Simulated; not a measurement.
The cell is TiSSe (Janus 1T monolayer); cell and atoms were relaxed with r2SCAN. In-plane lattice: a = 3.488 Å, b = 3.488 Å, γ = 120.0°; thickness between the outer nuclei 2.92 Å. Ti is surrounded by 3 S at 2.41 Å and 3 Se at 2.57 Å; S is surrounded by 3 Ti at 2.41 Å; Se is surrounded by 3 Ti at 2.57 Å.

```cif
data_structure
_symmetry_space_group_name_H-M 'P 1'
_symmetry_Int_Tables_number 1
_cell_length_a 3.4884
_cell_length_b 3.4884
_cell_length_c 30.3017
_cell_angle_alpha 90.000
_cell_angle_beta 90.000
_cell_angle_gamma 120.000
_cell_volume 319.33
loop_
_atom_site_label
_atom_site_type_symbol
_atom_site_fract_x
_atom_site_fract_y
_atom_site_fract_z
_atom_site_occupancy
Ti1 Ti 0.00000 0.00000 0.29995 1
S1 S 0.33333 0.66667 0.34369 1
Se1 Se 0.66667 0.33333 0.24739 1
```
Two periodic directions, a and b.

4 runs of a plane-wave code on this cell differ in the functional (and in the settings that go with it). Levels are in eV from each run's valence top; v1 is the last filled band, c1 the first empty one.

Run A, mean stress 0.0 N/m (compression positive):
```tsv
point	v2	v1	c1	c2
Γ	0.00	0.00	0.29	0.29
M	-2.30	-1.56	-0.01	1.27
K	-2.81	-2.68	0.99	1.31
```

Run B, mean stress -0.3 N/m (compression positive):
```tsv
point	v2	v1	c1	c2
Γ	0.00	0.00	0.73	0.73
M	-2.56	-1.74	0.37	1.91
K	-3.15	-3.00	1.60	1.94
```

Run C, mean stress +0.1 N/m (compression positive):
```tsv
point	v2	v1	c1	c2
Γ	0.00	0.00	0.11	0.11
M	-2.22	-1.50	-0.21	1.06
K	-2.69	-2.58	0.74	1.09
```

Run D, mean stress -3.6 N/m (compression positive):
```tsv
point	v2	v1	c1	c2
Γ	0.00	0.00	0.05	0.05
M	-2.21	-1.50	-0.28	0.99
K	-2.68	-2.57	0.64	1.03
```

Q: Match the runs to LDA, PBE, r2SCAN, HSE06.

A: A is r2SCAN, B is HSE06, C is PBE, D is LDA. In order of the gap: LDA none (overlap 0.28), PBE none (overlap 0.21), r2SCAN none (overlap 0.01), HSE06 0.37 eV.

The cell comes from a prototype generator: it can be a known phase or a hypothetical one. Spin polarisation is off.

Spin-orbit coupling is left out.

The program warns that its thresholds are loose for a hybrid's stress.

Where bands overlap, v1 and c1 are numbered by the electron count and aren't everywhere filled or empty.

Where bands overlap the cell is a metal at that level, and these k meshes limit energies, forces and stress. Overlaps of a few tenths of an eV in semilocal functionals can be an artefact that a hybrid or GW lifts.

The meshes of the hybrids are coarse, so their gaps aren't converged to the digits shown.

Wall time of the runs with 3 atoms in the input: LDA single point, 1.7 s; PBE band structure, 2 s; r2SCAN single point, 4 s; PBE relaxation, 6.3 s; r2SCAN relaxation, 13 s; HSE06 single point, 48 s. They ran on 4 threads of AMD EPYC 9R45 (Zen 5). Launch command: `dft run input.yaml --threads 4 --pin off --max-ram 5529MiB --backend cpu --events-out ev --progress --plain --runs-dir out`. Each time covers all that its run computed. The hosts were shared, and the program was a development build.
